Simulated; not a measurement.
**BaTiF6, a known structure type with other elements, at an estimated volume**

```
CELL_PARAMETERS angstrom
3.00508 1.73498 4.90728
-3.00508 1.73498 4.90728
-3.00508 -5.20496 0.00000
ATOMIC_POSITIONS crystal
Ba 0.00000 0.50000 0.50000
F 0.46800 0.72400 0.23400
F 0.95800 0.23400 0.72400
F 0.95800 0.23400 0.23400
F 0.53200 0.27600 0.76600
F 0.04200 0.76600 0.76600
F 0.04200 0.76600 0.27600
Ti 0.00000 0.00000 0.00000
```

The numbers come from plane-wave PAW DFT: PBE, no spin polarisation, 420 eV, 6×6×6 Γ-centred k points, fermi-dirac occupations (width 0.1 eV). Nothing was relaxed.

How is the charge shared?

Bader charges in e: Ba +1.72, Ti +2.43, F -0.69. In the mean Ti gives up most and F takes most.

Where is the largest force?

The largest is on F2 (and as large on other atoms): 4.21 eV/Å, components (-3.31, 1.91, -1.76). It makes 3° with the line to a nearest neighbour, Ti8 at 2.00 Å, pointing towards it.

Is it stable against the elements?

-3.22 eV an atom against the elements' usual phases (free molecules for gases, crystals otherwise, with no correction for O₂ or N₂), so it is bound against them; other compounds may still compete. Relaxing would lower it.

Metal or insulator? Give the gap.

The gap is 2.72 eV, direct at the points sampled.

What is the character of the valence top and the conduction bottom?

Within 0.7 eV of the edges, the states project mainly on F p (81 %) and Ba p (15 %) below the gap and on Ti d (82 %) and F p (15 %) above it.

Origin: a known structure type with other elements, at an estimated volume, so it need not be a known compound. Caveats: the exchange-correlation potential is rough where the density is thin; atoms or cell far from equilibrium.

Cost: the run behind this (8 atoms in its input) needed 74 s (wall time) on one thread (processor not recorded). The program was a development build.
